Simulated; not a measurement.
These are results of DFT PBE, scalar-relativistic, plane waves, PAW, not measurements. All cells share a 420 eV cutoff and Γ-centred k meshes spaced at most about 0.3 Å⁻¹ (about 0.25 or finer for metals, 2π included). Spin is collinear in cells that carry moments; the others ran without spin or lost their moments.

Temperature and zero-point effects are left out.

Question: Which of these relaxed structures of ScF6 is the lowest in energy?
1.
(no moments)
```
Sc F
1.0
     5.64535    0.00000    0.00000
     2.82144    4.89714    0.00000
     0.46206    0.27199    9.04990
Sc F
2 12
Direct
  0.66669 0.66675 0.99999
  0.33331 0.33325 0.00001
  0.20765 0.66510 0.42243
  0.12379 0.67188 0.57280
  0.53588 0.99646 0.42378
  0.46412 0.00354 0.57622
  0.79235 0.33490 0.57757
  0.87621 0.32811 0.42720
  0.60196 0.99344 0.11878
  0.00668 0.61425 0.88092
  0.38553 0.60126 0.11898
  0.39804 0.00656 0.88122
  0.99332 0.38575 0.11908
  0.61447 0.39874 0.88102
```

2.
(parallel moments up to 0.5 μB)
```
Sc F
1.0
     3.22833    0.00000    0.00000
    -0.01513    4.80029    0.00000
    -0.55081   -0.79791    8.16648
Sc F
1 6
Direct
  0.50000 0.00000 0.50000
  0.00790 0.55737 0.92415
  0.99210 0.44263 0.07585
  0.02456 0.93816 0.64548
  0.97545 0.06184 0.35452
  0.52084 0.41224 0.60332
  0.47916 0.58776 0.39668
```

3.
(parallel moments up to 0.4 μB)
```
Sc F
1.0
     4.10004    0.00000    0.00000
     0.00000    4.10004    0.00000
     0.00000    0.00000    6.35166
Sc F
1 6
Direct
  0.00000 0.00000 0.00000
  0.50000 0.50000 0.60995
  0.50000 0.50000 0.39005
  0.00000 0.50000 0.00000
  0.50000 0.00000 0.00000
  0.00000 0.00000 0.68603
  0.00000 0.00000 0.31396
```

Answer: 1. The next of these, cell 2, lies 97 meV/atom higher. Forms: cell 1 P-1; cell 2 P-1; cell 3 P4/mmm. Counting F atoms around Sc (those within 1.25 times the shortest such distance or 1.15 times the sum of covalent radii, 1.27 where that leaves under three): cell 1 has Sc 6; cell 2 has Sc 6; cell 3 has Sc 6. Cell 1 holds F–F pairs (shortest 1.42 Å); cell 2 holds F–F pairs (shortest 1.42 Å); cell 3 holds F–F pairs (shortest 1.40 Å). Origin: cell 1, invented, then shaken at random and relaxed again; cell 2 and cell 3, invented.

No dispersion correction is applied, so the spacing and binding between layers, chains or molecules are poorly described (P-1 at 17.9 Å³/atom, P-1 at 18.1 Å³/atom, P4/mmm), and this can change margins and order among such cells. The magnetic state reached may not be the lowest. Cells relaxed within their symmetry can be saddle points. Some candidate types were left out of the draw beforehand, so a known form may be missing.
